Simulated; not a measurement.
Free-standing sheet of CdF$_{2}$ (a trial structure of the 1T type), cell area 10.810 Å²:

```
Cd F
1.0
     3.53303    0.00000    0.00000
    -1.76652    3.05970    0.00000
     0.00000    0.00000   32.00000
Cd F
1 2
Direct
  0.00000 0.00000 0.50000
  0.33333 0.66667 0.53141
  0.66667 0.33333 0.46859
```

These are results of DFT PBE+D3(BJ), scalar-relativistic, plane waves, PAW, not measurements. Settings: cutoff 420 eV, Γ-centred mesh 9×9×1 on the computed 3-atom cell, Gaussian smearing of 0.02 eV; no spin polarisation. No periodic images along c.

In an external field along +c, atoms held, its energy changes by -2.816 meV a cell at +0.2 V/Å and by -2.816 meV at −0.2 V/Å.

Q: What dipole and polarisability along c does the sheet have?

A: ΔE = −pF − αF²/2. The odd part gives p = −[ΔE(+F) − ΔE(−F)]/(2F) = 0.0000 e·Å a cell (none within the accuracy). The even part gives α = −[ΔE(+F) + ΔE(−F)]/F² = 0.1408 e·Å²/V.

Q: What thickness does that polarisability stand for?

A: α/(ε0·A) = 0.1408 × 180.95/10.810 = 2.36 Å. For a slab of thickness t and dielectric constant ε this equals t(1 − 1/ε), so it is the thickness over which the sheet would screen the field wholly.

Q: Predict the energy change at +0.35 V/Å.

A: −p·0.35 − α·0.35²/2 = -8.62 meV; the calculation gives -8.63 meV, so the response is still linear.

Wall-clock times with 3 atoms in the input: PBE+D3(BJ) cell relaxation, 13 s; PBE+D3(BJ) single point (3 runs), 16 to 18 s each. They ran on one thread (processor not recorded). This isn't a like-for-like benchmark. The program was a development build.
